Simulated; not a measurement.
A generator proposed this cell of Be3Zn2O5.

```
CELL_PARAMETERS angstrom
-1.50473 1.50473 10.64006
1.50473 -1.50473 10.64006
1.50473 1.50473 -10.64006
ATOMIC_POSITIONS crystal
Be 0.60000 0.60000 0.00000
Be 0.40000 0.40000 0.00000
Be 0.00000 0.00000 0.00000
Zn 0.20000 0.20000 0.00000
Zn 0.80000 0.80000 0.00000
O 0.70000 0.70000 0.00000
O 0.30000 0.30000 0.00000
O 0.90000 0.90000 0.00000
O 0.50000 0.50000 0.00000
O 0.10000 0.10000 0.00000
```

Theory: DFT PBE, scalar-relativistic, plane waves, PAW. Cutoff 420 eV; k points 8×8×8 on the computed 10-atom cell (Γ-centred); Gaussian smearing, width 0.10 eV; no spin polarisation.

The zero of energy is the elements' standard structures at the same level (O₂ as a molecule); no fitted shifts are applied.

Question: What does a single point on this coarse mesh give?

Answer: The pressure is -24.1 GPa (the mean over three directions, positive in compression), the largest force is 1.32 eV/Å, and the energy is −1.41 eV/atom against the elements. The shortest distance is 2.13 Å.

Question: Is it a good guess?

Answer: A rough one: relaxing gains about 0.31 eV/atom in 14 ionic steps and ends at −1.723 eV/atom on the finer mesh. The symmetry stays I4/mmm (No. 139). The volume per atom shrinks by 16.0 %, from 9.6 to 8.1 Å³. The shortest distance goes from 2.13 Å (Be–O and Zn–O) to 1.61 Å (Be–O). Conventional cell: a = 2.917 Å, c = 19.020 Å. Be on a site of symmetry 4mm has 1 O at 1.61 Å, 1 O at 1.90 Å and 4 O at 2.06 Å; Zn is surrounded by 5 O at 2.03–2.07 Å and 1 O at 2.37 Å; around O on a site of symmetry 4mm lie 1 Be at 1.90 Å, 4 Zn at 2.07 Å and 1 Zn at 2.37 Å; 3 more sites not described.

The last run used a 14×14×14 mesh for its 10-atom cell and Gaussian smearing of 0.02 eV. The relaxation can't lower the symmetry of the start, and the grade says only how near the guess is to its own end. A structure relaxed within its symmetry needn't be a true minimum.

Wall times with 10 atoms in the input, where recorded: PBE single point, 33 s; PBE cell relaxation (2 runs), 6.2 to 13 min each. They ran on one thread of Intel Xeon at 2.5 GHz (Skylake/Cascade Lake). Launch command: `dft run input.yaml --threads 1 --pin off --max-ram 2560MiB --backend cpu --events-out ev --progress --plain --runs-dir out`. Each time covers all that its run computed. The hosts were shared with other jobs. The program was a development build.
